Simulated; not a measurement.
**BaCeO3 (perovskite): a single-point run**

Wanted: a converged single-point run for BaCeO3 (perovskite), and a check of what comes out. The structure is shown as the input types it.

Program: an electronic-structure code. Level of theory: DFT PBE, scalar-relativistic, plane waves, PAW. These are calculated values, not measurements.

**1. The structure to begin with**

Symmetry: Pm-3m, No. 221, cubic system. Conventional cell: a = 4.377 Å, b = 4.377 Å, c = 4.377 Å, α = 90.00°, β = 90.00°, γ = 90.00°. Ba (site symmetry m-3m) is surrounded by 12 O at 3.10 Å. Ce (site symmetry m-3m) has 6 O at 2.19 Å in its first shell of neighbours. O (site symmetry 4/mmm) is surrounded by 2 Ce at 2.19 Å and 4 Ba at 3.10 Å.

As a file:

```xyz
5
Lattice="4.3770 0.0000 0.0000 0.0000 4.3770 0.0000 0.0000 0.0000 4.3770" Properties=species:S:1:pos:R:3 pbc="T T T"
Ba    0.0000    0.0000    0.0000
Ce    2.1885    2.1885    2.1885
O     0.0000    2.1885    2.1885
O     2.1885    2.1885    0.0000
O     2.1885    0.0000    2.1885
```

**2. The calculation**

input.yaml

```yaml
crystal:
  lattice:
    - [4.3769977271, 0.0, 0.0]
    - [0.0, 4.3769977271, 0.0]
    - [0.0, 0.0, 4.3769977271]
  atoms:
    - { symbol: Ba, position: [0.0, 0.0, 0.0] }
    - { symbol: Ce, position: [0.5, 0.5, 0.5] }
    - { symbol: O, position: [0.0, 0.5, 0.5] }
    - { symbol: O, position: [0.5, 0.5, 0.0] }
    - { symbol: O, position: [0.5, 0.0, 0.5] }
basis:
  ecutwfc: 420
  ecutrho_ratio: 4
kpoints:
  mp_grid: { grid: [6, 6, 6] }
hamiltonian:
  xc: pbe
scf:
  occupations: { method: gaussian, width: 0.05 }
  max_iter: 100
output:
  forces: true
  stress: true
total_charge: -4
```

Command:

```bash
$ dft run input.yaml --threads 8 --pin off --max-ram 12288MiB --backend cpu --events-out ev --progress --plain --runs-dir out
```

What happens when this is run?

This run ends as converged. It gives a pressure of -23 GPa, which is large.

Look at the input: total_charge is -4. The typed charge changes the electron count, so this is no longer the system that was meant.

The test: delete total_charge (the default then holds).

Of two timed runs behind this (inputs of 5 atoms), the shorter took 0.62 s of wall time and the longer 1 s, on 8 threads of Arm Neoverse V2. Among them: PBE single point, 0.62 s. The hosts were shared, and the program was a development build.
